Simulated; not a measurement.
# Relaxing HfO3

The calculation used an electronic-structure code, DFT PBE, scalar-relativistic, plane waves, PAW. Cutoff 420 eV, Γ-centred k mesh, Gaussian smearing, no spin polarisation in the final step.

HfO3 was placed on the sites of a reported K3N cell (P6_3/mcm, No. 193), with Hf in place of N, O in place of K, at a guessed volume.

```yaml
crystal:
  lattice:
    - [5.12837, 0.00000, 0.00000]
    - [-2.56419, 4.44130, 0.00000]
    - [0.00000, 0.00000, 4.99289]
  atoms:
    - { symbol: Hf, position: [0.00000, 0.00000, 0.00000] }
    - { symbol: Hf, position: [0.00000, 0.00000, 0.50000] }
    - { symbol: O, position: [0.26000, 0.00000, 0.25000] }
    - { symbol: O, position: [0.26000, 0.26000, 0.75000] }
    - { symbol: O, position: [0.00000, 0.26000, 0.25000] }
    - { symbol: O, position: [0.74000, 0.00000, 0.75000] }
    - { symbol: O, position: [0.74000, 0.74000, 0.25000] }
    - { symbol: O, position: [0.00000, 0.74000, 0.75000] }
```

Cell and atoms relax at zero pressure; the relaxation can't lower the symmetry of the start. After a coarse first stage the cell is made exact in the group found at 0.06 Å.

Formation energies are uncorrected and refer to the elements' standard structures at the same level (O₂ as a molecule).

Q: Which crystal results?

A: It keeps P6_3/mcm (No. 193), but not the shape of the type it started on. Conventional cell: a = 4.485 Å, c = 6.021 Å. Hf is coordinated by 6 O at 2.11 Å; O is coordinated by 2 Hf at 2.11 Å and 6 O at 2.56–2.60 Å.

```
Hf O
1.0
     4.48459    0.00000    0.00000
    -2.24229    3.88377    0.00000
     0.00000    0.00000    6.02132
Hf O
2 6
Direct
  0.00000 0.00000 0.00000
  0.00000 0.00000 0.50000
  0.32937 0.00000 0.25000
  0.32937 0.32937 0.75000
  0.00000 0.32937 0.25000
  0.67063 0.00000 0.75000
  0.67063 0.67063 0.25000
  0.00000 0.67063 0.75000
```

Q: What are its volume, energy, density and gap?

A: The volume per atom is 13.11 Å³. The density is 7.17 g/cm³. The energy over the elements is -1.55 eV/atom and the gap on the 12×12×6 mesh is 0 eV (a metal).

The final run used a 12×12×6 mesh on its 8-atom cell and 0.10 eV smearing. For metals, differences of a few meV/atom aren't resolved. Spin–orbit coupling is left out. A structure relaxed within its symmetry needn't be a true minimum.

Cost: 3 runs of about 5.1 core-minutes in all, on Arm Neoverse V1 (shared hosts).